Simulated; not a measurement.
# Calculated ³³S NMR of the central transition for ThS₂

Cell: a structure deposited in the COD whose atoms were relaxed with PBE, the cell held.

Space group Pnma (No. 62); a = 7.2630, b = 4.2670, c = 8.6170 Å.

| site | Wyckoff | site symmetry | x | y | z |
| --- | --- | --- | --- | --- | --- |
| Th | 4c | .m. | 0.7504 | 0.7500 | 0.1183 |
| S5 | 4c | .m. | 0.1394 | 0.7500 | 0.0705 |
| S9 | 4c | .m. | 0.5280 | 0.7500 | 0.8344 |

One atom of each set is listed.

The numbers come from a DFT calculation (PBE, plane waves and PAW (field gradients read without the response of the frozen cores, which leaves them typically 4 to 6 % off), scalar-relativistic, 420 eV cutoff, Γ-centred 4×7×4 k-points, Fermi–Dirac smearing 0.02 eV).

³³S has I = 3/2 and Q = -69.40 mb (Pyykkö 2018); at 23.5 T its Larmor frequency is ν₀ = 76.9 MHz. Only the quadrupole interaction is simulated: positions count from each site's isotropic chemical shift, and shift anisotropy, dipolar and J coupling are left out.

The S sites: S5 (4 atoms; 4 Th at 2.80–2.86 Å); S9 (4 atoms; 5 Th at 2.93–3.26 Å).

Fitted components of the simulated spectrum:

```
component  |C_Q| (MHz)     η
        A         3.60  0.34
        B         4.55  0.12
```

Q: Which site most likely gives which component?

A: By the calculation, A is S5, B is S9. Like point charges on the first shell alone (each adding as 1/d³) would put S5 above S9: the covalent part of each bond and the atoms beyond the first shell count as well.

Without spin–orbit coupling the gradients at and beside Th can be off by some per cent, at some sites by more.

Hardware: 1 thread of AMD EPYC 7R43 64-Core Processor (Zen 3) (x86_64; 48 cores open to the job, memory cap 3.0 GiB, no GPU), a shared host with a load of 0.2 a core. Wall time 48 s, CPU time 48 s, peak memory 0.8 GiB.
